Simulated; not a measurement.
Computed with an electronic-structure code, DFT PBE, scalar-relativistic, plane waves, PAW. Settings: cutoff 420 eV, Γ-centred meshes spaced at most about 0.3 Å⁻¹ (2π included), Gaussian smearing. No spin polarisation.

The zero of energy is the elements' standard structures at the same level; no fitted shifts are applied.

Temperature and zero-point effects are left out. Kohn–Sham gaps at this level usually fall short of measured ones. The reference form of As is held partly by dispersion forces, which this level lacks.

The competitors are the elements and 6 reference phases of this chemical system (from databases or known types: Al3Ga, AlAs, AlGa3, AlGaAs2, Ga3As, GaAs), relaxed at the same level; other known phases may be missing.

**Question.** Propose a crystal containing Al, Ga and As that lies within 0.1 eV/atom of the hull of database phases or under it, with a gap near 0.5 eV.

**Answer.** AlGa2As3, space group P6_3mc (No. 186), at -0.386 eV/atom against the elements, with a gap of 0.52 eV on its mesh. Al is surrounded by 4 As at 2.48–2.49 Å; Ga on its first site has 4 As at 2.48–2.50 Å; Ga on its second site is surrounded by 4 As at 2.49–2.50 Å; around As on its first site lie 4 Ga at 2.48–2.50 Å; 2 more sites not described.

```cif
data_structure
_symmetry_space_group_name_H-M 'P6_3mc'
_symmetry_Int_Tables_number 186
_cell_length_a 4.0477
_cell_length_b 4.0477
_cell_length_c 19.9903
_cell_angle_alpha 90.000
_cell_angle_beta 90.000
_cell_angle_gamma 120.000
_cell_volume 283.65
loop_
_atom_site_label
_atom_site_type_symbol
_atom_site_symmetry_multiplicity
_atom_site_Wyckoff_symbol
_atom_site_fract_x
_atom_site_fract_y
_atom_site_fract_z
_atom_site_occupancy
Al1 Al 2 b 0.33333 0.66667 0.33290 1
Ga1 Ga 2 b 0.33333 0.66667 0.66690 1
Ga2 Ga 2 b 0.33333 0.66667 0.99999 1
As1 As 2 b 0.33333 0.66667 0.12482 1
As2 As 2 b 0.33333 0.66667 0.45759 1
As3 As 2 b 0.33333 0.66667 0.79180 1
```

The lowest competing mixture:

```json
{"phase": "AlAs", "space group": "F-43m (No. 216)", "source": "COD", "share of atoms": "0.3333", "ΔE_f (eV/atom)": "-0.487"}
{"phase": "GaAs", "space group": "F-43m (No. 216)", "source": "COD", "share of atoms": "0.6667", "ΔE_f (eV/atom)": "-0.352"}
```

The candidate lies 11 meV/atom above it. The candidate matches no cell in the subsets of the Crystallography Open Database and the Materials Project at hand. Such a margin is small enough for a metastable phase. Whether it is a true minimum wasn't tested by phonons. Other answers may fit too; this one was computed.
